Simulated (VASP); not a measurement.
Mo3WSe8:

```
W Mo Se
1.0
     1.66291    2.88025    0.00000
     4.98873   -2.88025    0.00000
     0.00000    0.00000  -13.55748
W Mo Se
1 3 8
Direct
  0.00000 0.66667 0.25000
  0.50000 0.16667 0.25000
  0.00000 0.33333 0.75000
  0.50000 0.83333 0.75000
  0.00000 0.33333 0.12778
  0.50000 0.83333 0.12778
  0.00000 0.66667 0.62778
  0.50000 0.16667 0.62778
  0.00000 0.33333 0.37222
  0.50000 0.83333 0.37222
  0.00000 0.66667 0.87222
  0.50000 0.16667 0.87222
```

The cell comes from a database or a generator and needn't be the stable form of this composition.

* Program: VASP 6.6.1
* Task: relaxation of cell and atoms
* Functional: PBEsol
* Dispersion: D3(BJ)
* Potentials or basis: VASP PAW PBE potentials, release 64 (W_sv, Mo_sv, Se)
* Cutoff: 600 eV
* k mesh: 7 × 5 × 2
* Occupations: gaussian, width 0.02 eV
* Spin: no spin polarisation

At the start: pressure -6.0 GPa; volume 21.64 Å³/atom.

Task: How do energy, volume and symmetry change on relaxing?

Result: Over 31 steps the energy falls by 59.9 meV/atom and the volume is 18.65 Å³/atom (-13.8 %); space group Pmm2 (No. 25, to 0.05 Å).

Step by step:
| step | energy change (eV) | largest force (eV/Å) | pressure (GPa) | volume (Å³) |
| --- | --- | --- | --- | --- |
| 1 | 0.0000 | 0.1308 | -6.03 | 259.74 |
| 2 | 0.3215 | 2.1020 | 11.57 | 230.29 |
| 3 | -0.2559 | 0.7416 | -0.03 | 247.40 |
| 4 | -0.3732 | 0.2968 | -0.33 | 242.94 |
| 5 | -0.3768 | 0.2147 | -0.37 | 242.01 |
| 6 | -0.4443 | 0.2295 | -0.08 | 238.92 |
| 7 | -0.6093 | 0.3543 | 1.22 | 229.67 |
| 8 | -0.4845 | 0.6091 | 6.44 | 211.37 |
| 9 | -0.6438 | 0.5536 | 2.90 | 223.99 |
| 10 | -0.6464 | 0.5951 | 3.67 | 220.75 |
| 11 | -0.6661 | 0.4958 | 3.17 | 220.52 |
| 12 | -0.6951 | 0.2976 | 1.76 | 219.83 |
| 13 | -0.6955 | 0.2908 | 1.56 | 219.73 |
| 14 | -0.7019 | 0.2510 | 1.30 | 220.35 |
| 15 | -0.7143 | 0.1396 | 0.53 | 222.20 |
| 16 | -0.7114 | 0.1444 | -0.88 | 225.92 |
| 17 | -0.7175 | 0.1028 | -0.08 | 223.78 |
| 18 | -0.7174 | 0.1045 | -0.05 | 223.70 |
| 19 | -0.7180 | 0.0795 | -0.01 | 223.71 |
| 20 | -0.7184 | 0.0497 | 0.05 | 223.73 |
| 21 | -0.7186 | 0.0402 | 0.16 | 223.76 |
| 22 | -0.7187 | 0.0302 | 0.13 | 223.75 |
| 23 | -0.7188 | 0.0219 | 0.01 | 223.91 |
| 24 | -0.7189 | 0.0194 | -0.05 | 224.00 |
| 25 | -0.7189 | 0.0196 | -0.05 | 223.99 |
| 26 | -0.7189 | 0.0100 | -0.03 | 223.96 |
| 27 | -0.7189 | 0.0104 | -0.02 | 223.93 |
| 28 | -0.7189 | 0.0189 | 0.00 | 223.89 |
| 29 | -0.7189 | 0.0159 | 0.00 | 223.90 |
| 30 | -0.7189 | 0.0118 | -0.01 | 223.89 |
| 31 | -0.7189 | 0.0056 | -0.03 | 223.85 |

Final structure:
```xyz
12
Lattice="1.6156 2.7983 0.0000 4.8467 -2.7983 0.0000 0.0000 0.0000 -12.3787" Properties=species:S:1:pos:R:3 pbc="T T T"
W     4.8425    0.9352   -3.0947
Mo    1.6195    0.9305   -3.0947
Mo    3.2311    1.8656   -9.2840
Mo    4.8468   -0.9328   -9.2840
Se    3.2288    1.8669   -1.4158
Se    4.8493   -0.9342   -1.4168
Se    3.2309   -1.8654   -7.6118
Se    1.6157    0.9327   -7.6122
Se    3.2288    1.8669   -4.7735
Se    4.8493   -0.9342   -4.7726
Se    3.2309   -1.8654  -10.9562
Se    1.6157    0.9327  -10.9558
```

Caveat: the PAW data sets were made with another functional, which shifts forces and pressure a little.

The PBEsol+D3(BJ) cell relaxation behind this (12 atoms in its input) took 20 min of wall time on 8 MPI ranks of AMD EPYC 9R45 (Zen 5). Command: `mpirun -np 8 vasp_std > vasp.out`. The host was shared with other jobs.
